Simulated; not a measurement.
Na2Se in the antifluorite structure, relaxed with r2SCAN. Space group Fm-3m (No. 225), cubic; conventional cell a = 6.782 Å, 26.00 Å³ an atom. Se is surrounded by 8 Na at 2.94 Å; Na is surrounded by 4 Se at 2.94 Å.

The axes x, y and z are those of this cell:
```yaml
crystal:
  lattice:
    - [0.00000, 3.39101, 3.39101]
    - [3.39101, 0.00000, 3.39101]
    - [3.39101, 3.39101, 0.00000]
  atoms:
    - { symbol: Se, position: [0.00000, 0.00000, 0.00000] }
    - { symbol: Na, position: [0.25000, 0.25000, 0.25000] }
    - { symbol: Na, position: [0.75000, 0.75000, 0.75000] }
```

Unstrained: With PBE the gap is 2.094 eV and direct, at Γ. With r2SCAN the gap is 2.666 eV and direct, at Γ. The HSE06 gap is direct at Γ: 3.004 eV. Meshes: PBE 6×6×6, r2SCAN 6×6×6, HSE06 4×4×4. Strains are changes of length per length. After each strain the atoms were relaxed again with r2SCAN within the symmetry that the strain leaves, so tilts or polar shifts that break it weren't tested; points keep the names that they have in the unstrained zone. (Simulation; spin polarisation is off.)

Task: Estimate what isotropic -5.82 % on every length does to the gap.

Result: PBE: the gap goes from 2.094 to 2.649 eV (+0.555 eV). r2SCAN: the gap goes from 2.666 to 3.261 eV (+0.595 eV). HSE06: the gap goes from 3.004 to 3.625 eV (+0.621 eV). The r2SCAN energy rises by 79.6 meV an atom.

Task: Apply uniaxial -0.94 % along x, other directions held. How far does the gap move, against the unstrained cell?

Result: PBE: the gap goes from 2.094 to 2.108 eV (+0.014 eV); with r2SCAN the top three valence levels at Γ, degenerate before, become 1+2 from the top over 18 meV. r2SCAN: the gap goes from 2.666 to 2.682 eV (+0.016 eV). HSE06: the gap goes from 3.004 to 3.021 eV (+0.017 eV). The r2SCAN energy rises by 0.4 meV an atom.

Task: Apply uniaxial -5.19 % along [111], other directions held. How far does the gap move, against the unstrained cell?

Result: PBE: the gap goes from 2.094 to 2.114 eV (+0.020 eV); with r2SCAN the top three valence levels at Γ, degenerate before, become 1+2 from the top over 172 meV. r2SCAN: the gap goes from 2.666 to 2.691 eV (+0.025 eV). HSE06: the gap goes from 3.004 to 3.040 eV (+0.036 eV). The r2SCAN energy rises by 11.5 meV an atom.

The runs are scalar-relativistic, without spin-orbit coupling.

The meshes of the hybrids are coarse, so their gaps aren't converged to the digits shown.

The splittings at Γ are without spin-orbit coupling, which regroups them where it is of like size or larger.

Wall-clock times with 3 atoms in the input: PBE single point (4 runs), 0.74 to 4.8 s each; r2SCAN single point (4 runs), 1.8 to 9.8 s each; HSE06 single point (4 runs), 14 to 94 s each. They ran on 2 to 4 threads (processor not recorded). The times give a sense of scale, and aren't a controlled comparison. The program was a development build.
